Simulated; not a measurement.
# LaN: a single-point run

Wanted: a converged single-point run for LaN, and a check of what comes out. The structure is shown as the input types it.

Method: density functional or hybrid calculation with the settings of its input, plane waves (as first typed).

3 further runs of the same task are left out: 2 for a known fault of the program, 1 that didn't finish.

## 1. The system as given

Symmetry: Fm-3m, No. 225, cubic system. The conventional cell has a = 5.306 Å, b = 5.306 Å, c = 5.306 Å, α = 90.00°, β = 90.00°, γ = 90.00°. Around La (site symmetry m-3m) lie 6 N at 2.65 Å. N (site symmetry m-3m) is surrounded by 6 La at 2.65 Å.

Structure file:

```
La N
1.0
     0.00000    2.65276    2.65276
     2.65276    0.00000    2.65276
     2.65276    2.65276    0.00000
La N
1 1
Cartesian
  0.0000 0.0000 0.0000
  2.6528 2.6528 2.6528
```

## 2. Running it

Input file input.yaml:

```yaml
crystal:
  lattice:
    - [0.0, 2.6527572768, 2.6527572768]
    - [2.6527572768, 0.0, 2.6527572768]
    - [2.6527572768, 2.6527572768, 0.0]
  atoms:
    - { symbol: La, position: [0.0, 0.0, 0.0] }
    - { symbol: "N", position: [0.5, 0.5, 0.5] }
kpoints:
  mp_grid: { grid: [6, 6, 6] }
hamiltonian:
  xc: pbe
scf:
  occupations: { method: fermi_dirac, width: 0.02 }
  n_extra_bands: 4
  convergence: { dr2_threshold: 1.0 }
  max_iter: 73
output:
  forces: true
  stress: true
  eigenvalues: true
```

Started as:

```console
$ dft run input.yaml --threads 4 --pin off --max-ram 3686MiB --backend cpu --events-out ev --progress --plain --runs-dir out
```

Q: Will this input give a usable result? If not, why, and what should change?

The run converged and reported no error, with warnings (force scf threshold loose, stress scf threshold loose). Its log warns: «scf.convergence.dr2_threshold = 1e0 eV is looser than this run's default, which is 1e-7 eV or tighter. The error in the forces grows as the threshold's square root ...»

The threshold asked is loose, but the program put off the close and ended at dr2 = 5.7e-10, so little accuracy was lost here.

The test: delete scf.convergence.dr2_threshold (the default then holds).

Run times: of two timed runs behind this (inputs of 2 atoms), the shorter took 0.92 s of wall time and the longer 0.93 s, on 4 threads (processor not recorded). Of these: PBE single point, 0.93 s. The program was a development build.
